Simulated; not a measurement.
BaO, CsCl type, relaxed with r2SCAN: it is cubic, Pm-3m (No. 221); conventional cell a = 3.319 Å, 18.28 Å³ an atom. Around Ba lie 8 O at 2.87 Å; around O lie 8 Ba at 2.87 Å. The cell was then strained (x, y and z are the cube axes), with the atoms relaxed again; stress is positive in compression. Spin-unpolarised throughout. Whether this structure exists isn't addressed.

- Uniaxial +0.44 % along z, other directions held: r2SCAN's stress changes by -1.08 GPa along the strain and -0.02 GPa across it.
- Epitaxial strain of +0.93 % in the (001) plane: the free normal strain is -0.03 % and the in-plane stress changes by -2.26 GPa.
- In that film r2SCAN's threefold valence top at Γ splits as 1+2 from the top, by 0.043 eV.

Q: Estimate C₁₁, C₁₂ and the bulk modulus from the uniaxial step.

A: With compression positive, C₁₁ ≈ −Δσ∥/ε = (+1.08)/(+0.0044) = 245 GPa and C₁₂ ≈ (+0.02)/(+0.0044) = 5 GPa; B = (C₁₁ + 2C₁₂)/3 = 85 GPa. A one-sided step carries third-order terms: it reads low by some per cent.

Q: What do the film's normal strain and stress say about the elastic constants?

A: ε⊥/ε∥ = (-0.0003)/(+0.0093) = -0.03, which linear elasticity sets to −2C₁₂/C₁₁ = -0.04 from the uniaxial step. The biaxial modulus is M = −Δσ/ε∥ = 243 GPa (C₁₁ + C₁₂ − 2C₁₂²/C₁₁ = 250 GPa).

Q: How much elastic energy does the film store, with 18.28 Å³ an atom?

A: u = M ε∥² = −Δσ ε∥ = +2.26 × (+0.0093) = 0.0210 GPa, and 1 GPa Å³ is 6.2415 meV: 2.40 meV an atom. The total energies of the two runs differ by 2.44 meV an atom.

Q: Extract the shear deformation potential b.

A: Without spin-orbit coupling the splitting is 3|b| |ε_zz − ε_xx| = 3|b| × 0.0096, so |b| = 0.043/0.0288 = 1.49 eV.

Run times: 7 timed runs behind this (inputs of 2 atoms) took 2.5 to 26 s of wall time each (median 6.6 s), on 2 to 4 threads (processor not recorded). Among them: r2SCAN single point (3 runs), 2.5 to 6.6 s each on 2 to 4 threads; r2SCAN relaxation, 24 s on 2 threads. Launch command of the longest: `dft run input.yaml --threads 2 --pin off --max-ram 2211MiB --backend cpu --events-out ev --progress --plain --runs-dir out`. Each time covers all that its run computed. The program was a development build.
